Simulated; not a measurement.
Relaxing Cd3Si

Theory: DFT PBE, scalar-relativistic, plane waves, PAW.

The start puts Cd3Si on the Li3N structure type (P6/mmm, No. 191), with Si in place of N, Cd in place of Li, at a guessed volume.

The final relaxation ran on this input, with the default PAW datasets:

```yaml
crystal:
  lattice:
    - [4.9890806915, 0.0, 0.0]
    - [-2.4945403457, 4.3206706204, 0.0]
    - [0.0, 0.0, 5.2655984376]
  atoms:
    - { symbol: Cd, position: [0.0, 0.0, 0.5] }
    - { symbol: Cd, position: [0.3333333333, 0.6666666667, 0.0] }
    - { symbol: Cd, position: [0.6666666667, 0.3333333333, 0.0] }
    - { symbol: Si, position: [0.0, 0.0, 0.0] }
basis:
  ecutwfc: 420
kpoints:
  mp_grid: { grid: [12, 12, 10] }
hamiltonian:
  xc: pbe
scf:
  occupations: { method: gaussian, width: 0.1 }
output:
  forces: true
  stress: true
  eigenvalues: true
relax:
  adjacent_minimum: "off"
  f_tol: 0.01
  max_steps: 80
  cell: { stress_tol: 0.05 }
```

It can be run as:

```bash
dft run input.yaml --threads 1 --pin off --backend cpu --events-out ev --progress --plain --runs-dir out  # memory cap (--max-ram) not shown
```

End of the output:

```
SCF converged after 6 iterations
Free energy (F): -25397.646425 eV
Harris-Foulkes:  -25397.646425 eV  (|F-HF|=2.91e-11)
Internal energy: -25397.637749 eV  (E = F + TS)
E sigma→0 (E₀):  -25397.642087 eV
Entropy (-TS):   -0.008676 eV (-2.169 meV/atom)
Fermi energy:    8.450224 eV
--- Per-component energies (eV) ---
  E_band       = -1527.995021
  E_kinetic    = 1552.069147
  E_local      = -11750.733258  (includes V_loc(G=0)·N_el)
  E_nonlocal   = 121.830030
  E_hartree    = 5438.437820
  E_xc         = -584.308509
  E_vxc        = -709.997936  (∫ρ·V_xc dr)
  E_paw        = -12758.849597  (= ΣΔE_a)
  E_vpaw       = -1618.038933  (= ΣTr[D̂ρ^β])
  E_aug_tail   = 0.000048  (compensation charges beyond the density's cutoff)
  E_ewald      = -7416.083429
  E_smearing   = -0.008676  (= −TS)
  E_closure    =  0.000000  (closes the sum)
  Σ components = -25397.646425   (vs F -25397.646425, Δ=0.00e0)
--- Forces (eV/Å), atoms counted from 1 ---
  atom   1  Cd     0.00000000     0.00000000     0.00000000
  atom   2  Cd     0.00000000     0.00000000     0.00000000
  atom   3  Cd     0.00000000     0.00000000     0.00000000
  atom   4  Si     0.00000000     0.00000000     0.00000000
  max |Σ_I F_I| component: 7.40e-17 eV/Å
--- Stress (GPa, compression-positive) ---
       -0.017659       0.000000       0.000000
        0.000000      -0.017659       0.000000
        0.000000       0.000000       0.032338
  P = ⅓ Tr σ = -0.0010 GPa (-0.010 kbar)
--- Relaxed structure (4 steps of the walk, 4 accepted, 1 SCFs on fresh bases) ---
  F+E_penalty+E_count = -25397.64642469 eV   max|allowed force component| = 2.174e-16 eV/Å   (the final SCF, on the basis selected at the relaxed cell)
  cell:  # Å, volume = 115.2031 Å³
    - [5.073823, 0.000000, 0.0]
    - [-2.536912, 4.394060, 0.0]
    - [0.0, 0.0, 5.167293]
  atoms:
    - { symbol: Cd, position: [0.000000, 0.000000, 0.500000] }
    - { symbol: Cd, position: [0.333333, 0.666667, 0.0] }
    - { symbol: Cd, position: [0.666667, 0.333333, 0.0] }
    - { symbol: Si, position: [0.000000, 0.000000, 0.0] }
```

Total energies depend on the potentials used, so only differences within one code and one set of settings carry meaning.

The result has space group P6/mmm (No. 191). Cd on Wyckoff site b (1 atom of the primitive cell) is coordinated by 2 Si at 2.58 Å; Cd on Wyckoff site c (2 atoms of the primitive cell) has 3 Cd at 2.93 Å and 3 Si at 2.93 Å; Si is coordinated by 2 Cd at 2.58 Å and 6 Cd at 2.93 Å.

Against the elements it lies at 0.38 eV/atom. The zero of energy is the elements' standard structures at the same level; no fitted shifts are applied.

The k mesh leaves about 4 meV/atom of noise in metals.

Symmetry constrained the relaxation, so the result can be a saddle point.

Cost: 5 timed runs behind this (inputs of 2 to 4 atoms) took 1.4 to 53 s of wall time each (median 11 s), on one thread (processor not recorded). For example: PBE single point, 2 s; PBE cell relaxation (2 runs), 11 to 53 s each. This isn't a like-for-like benchmark. The program was a development build.
